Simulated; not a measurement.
BeI2 in the 3R-MoS2-type structure, relaxed with r2SCAN+rVV10 in a plane-wave code. It is trigonal, R3m (No. 160); conventional cell a = 3.785 Å, c = 21.010 Å, 28.96 Å³ an atom. Around Be lie 6 I at 2.77 Å; around I lie 3 Be at 2.77 Å.

The axes x, y and z are those of this cell:
```yaml
crystal:
  lattice:
    - [1.89237, 1.09256, 7.00322]
    - [-1.89237, 1.09256, 7.00322]
    - [0.00000, -2.18513, 7.00322]
  atoms:
    - { symbol: Be, position: [0.00001, 0.00001, 0.00001] }
    - { symbol: I, position: [0.41411, 0.41411, 0.41411] }
    - { symbol: I, position: [0.25255, 0.25255, 0.25255] }
```

Unstrained: PBE gives an indirect gap of 1.370 eV, from T to k = (1/8, 1/8, -3/8); the least direct gap is 2.068 eV at L. The r2SCAN gap is indirect, 1.704 eV (T to k = (1/8, 1/8, -3/8)), below the direct gap of 2.396 eV at L. Meshes: PBE 8×8×8, r2SCAN 8×8×8. Strains are changes of length per length. After each strain the atoms were relaxed again with r2SCAN+rVV10 within the symmetry that the strain leaves, so tilts or polar shifts that break it weren't tested; points keep the names that they have in the unstrained zone. The cell comes from a prototype generator: it can be a known phase or a hypothetical one. Spin polarisation is off.

Problem. Estimate what isotropic +5.68 % on every length does to the gap.

Solution. PBE: the gap goes from 1.370 to 1.708 eV (+0.338 eV); the edges go from T → (1/8, 1/8, -3/8) to T → (-0.026, -0.026, 0.474). r2SCAN: the gap goes from 1.704 to 2.055 eV (+0.351 eV); the edges go from T → (1/8, 1/8, -3/8) to T → L.

No spin-orbit coupling is included; it can move band edges with weight on the heavy atoms by tenths of an eV.

Where an edge lies off the special points, it is a point of the mesh or the k point where a search put PBE's edge or least direct gap, reused for the other functionals, whose own edges may lie a little apart.

Coordinates of k points refer to the reciprocal vectors of the primitive cell of the runs.

Wall time of the runs with 3 atoms in the input: PBE single point (2 runs), 8.8 to 18 s each; r2SCAN single point (2 runs), 17 to 39 s each. They ran on 2 to 4 threads (processor not recorded). This isn't a like-for-like benchmark. The program was a development build.
